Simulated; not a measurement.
## Mg₃NiS₄: competing structures

Method: DFT PBE, scalar-relativistic, plane waves, PAW. Settings: cutoff 420 eV, Γ-centred meshes spaced at most about 0.3 Å⁻¹, and about 0.25 Å⁻¹ or finer for metals (2π included), Gaussian smearing. Spin is collinear in cells that carry moments; the others ran without spin or lost their moments.

The zero of energy is the elements' standard structures at the same level; no fitted shifts are applied.

All energies are static (0 K, no zero-point motion). Only the structures computed here compete, so a lower one can exist. The k mesh leaves some 4 meV/atom of noise in the energy of each metallic cell. No Hubbard U is applied to the 3d shell of Ni. The reference form of S is held partly by dispersion forces, which this level lacks. Another magnetic order may lie lower.

Invented guesses were relaxed alike, and ends that match in structure, energy and magnetic state were merged. ΔE counts from the first row. Coordination counts S atoms around Mg and Ni (those within 1.25 times the shortest such distance or 1.15 times the sum of covalent radii, 1.27 where that leaves under three; a plus sign parts nearer from farther groups). The ends were matched against large subsets of the Crystallography Open Database and the Materials Project, so a missing match doesn't prove that a structure is unreported.

| # | reached from | type and space group | atoms | Å³/atom | coordination | ΔE (meV/atom) | gap on mesh (eV) | moments | in databases | checks |
| --- | --- | --- | --- | --- | --- | --- | --- | --- | --- | --- |
| 1 | Mg and Ni ordered on rock salt sites | I4/mmm (No. 139) | 8 | 16.7 | Mg 6, Ni 2+4 | 0 | 0.00 | none | no match | - |
| 2 | Mg and Ni ordered on rock salt sites | P4/mmm (No. 123) | 8 | 16.7 | Mg 6, Ni 6 | 8 | 0.00 | none | no match | imaginary modes on a 2×2×1 q mesh (to 129i cm⁻¹) |
| 3 | Mg and Ni ordered on rock salt sites | Pm-3m (No. 221) | 8 | 16.7 | Mg 6, Ni 6 | 8 | 0.00 | none | no match | - |
| 4 | Mg and Ni ordered on zinc blende sites | P-43m (No. 215) | 8 | 21.7 | Mg 4, Ni 4 | 46 | 0.00 | parallel, 1.3 μB | no match | - |
| 5 | Mg and Ni ordered on zinc blende sites | I-42m (No. 121) | 8 | 21.8 | Mg 4, Ni 4 | 49 | 0.00 | parallel, 1.3 μB | no match | - |

The lowest: Space group I4/mmm (No. 139), tetragonal, a = 5.132 Å, c = 10.147 Å. Around Mg on a site of symmetry -4m2 lie 6 S at 2.54–2.57 Å; Mg on a site of symmetry 4/mmm has 4 S at 2.57 Å and 2 S at 2.74 Å; Ni is surrounded by 2 S at 2.34 Å and 4 S at 2.57 Å; around S on a site of symmetry mmm lie 4 Mg at 2.54–2.57 Å and 2 Ni at 2.57 Å; S on a site of symmetry 4mm has 1 Ni at 2.34 Å, 4 Mg at 2.57 Å and 1 Mg at 2.74 Å. Its energy over the elements is −1.07 eV/atom. A negative formation energy is needed for stability but isn't enough: competing phases decide. An observed structure of this formula, if there is one, may be missing.

Space group I4/mmm (No. 139). a = 5.132 Å, b = 5.132 Å, c = 10.147 Å, α = 90.00°, β = 90.00°, γ = 90.00°
```csv
atom,site,symmetry,x,y,z
Mg,4d,-4m2,0.0000,0.5000,0.2500
Mg,2b,4/mmm,0.5000,0.5000,0.0000
Ni,2a,4/mmm,0.0000,0.0000,0.0000
S,4c,mmm.,0.0000,0.5000,0.0000
S,4e,4mm,0.0000,0.0000,0.2304
```

The second: Space group P4/mmm (No. 123), tetragonal, a = 3.637 Å, c = 10.115 Å. Mg on a site of symmetry 4mm has 6 S at 2.45–2.61 Å; Mg on a site of symmetry 4/mmm is surrounded by 6 S at 2.57–2.69 Å; Ni has 2 S at 2.36 Å and 4 S at 2.57 Å; S on a site of symmetry 4/mmm has 2 Mg at 2.45 Å and 4 Ni at 2.57 Å; 2 more sites not described. Counting S atoms around Mg and Ni, the first has Mg 6, Ni 2+4 and the second has Mg 6, Ni 6. Shaken at random and relaxed again, row 1 came back. Cells without such a test can be saddle points. Some candidate types were left out of the draw beforehand, so a known form may be missing.
